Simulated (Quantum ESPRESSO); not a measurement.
AlP: zone-centre phonons under several settings

```
CELL_PARAMETERS angstrom
0.00000 2.82125 2.82125
2.82125 0.00000 2.82125
2.82125 2.82125 0.00000
ATOMIC_POSITIONS crystal
Al 0.50000 0.50000 0.50000
P 0.00000 0.00000 0.00000
```

The cell was built by a generator and needn't be a form met in nature.

All runs used Quantum ESPRESSO 7.5; k mesh 6 × 6 × 6, shifted; relaxed cell; no spin polarisation; cutoff 612 eV; occupations fermi-dirac, width 0.05 eV.

```tsv
level	potentials	volume (Å³/atom)	lowest optical mode without the field (cm⁻¹)
LDA	GBRV 1.5 LDA	15.66	246
PBE	GBRV 1.5 PBE	16.30	222
PBEsol	GBRV 1.5 PBEsol	15.93	244
WC	GBRV 1.5 PBE	16.03	236
AM05	GBRV 1.5 PBE	?	?
revPBE	GBRV 1.5 PBE	16.44	215
vdW-DF-cx	GBRV 1.5 PBE	16.10	236
```

Q: What stands in the row left open?

A: Volume 15.88 Å³/atom; lowest optical mode without the field 251 cm⁻¹.

Caveats: the mesh is thin for the phonons of a metal; the volume moved by over 15 % at a fixed basis, so the end points are rough; the potentials were made for another functional, which shifts forces and pressure (some runs).

For the row left open. Caveat: the k mesh is coarse; the mesh is thin for the phonons of a metal; the potentials were made for another functional, which shifts forces and pressure; the volume moved by over 15 % at a fixed basis, so the end points are rough.

Wall time of the runs: revPBE phonon run, 1.8 min; PBE phonon run, 1.8 min; WC phonon run, 1.9 min; PBEsol phonon run, 1.9 min; AM05 phonon run, 1.9 min; LDA phonon run, 1.9 min; vdW-DF-cx phonon run, 6 min. They ran on one thread of Arm Neoverse V2. This isn't a like-for-like benchmark. The hosts were shared with other jobs, which can slow a run.
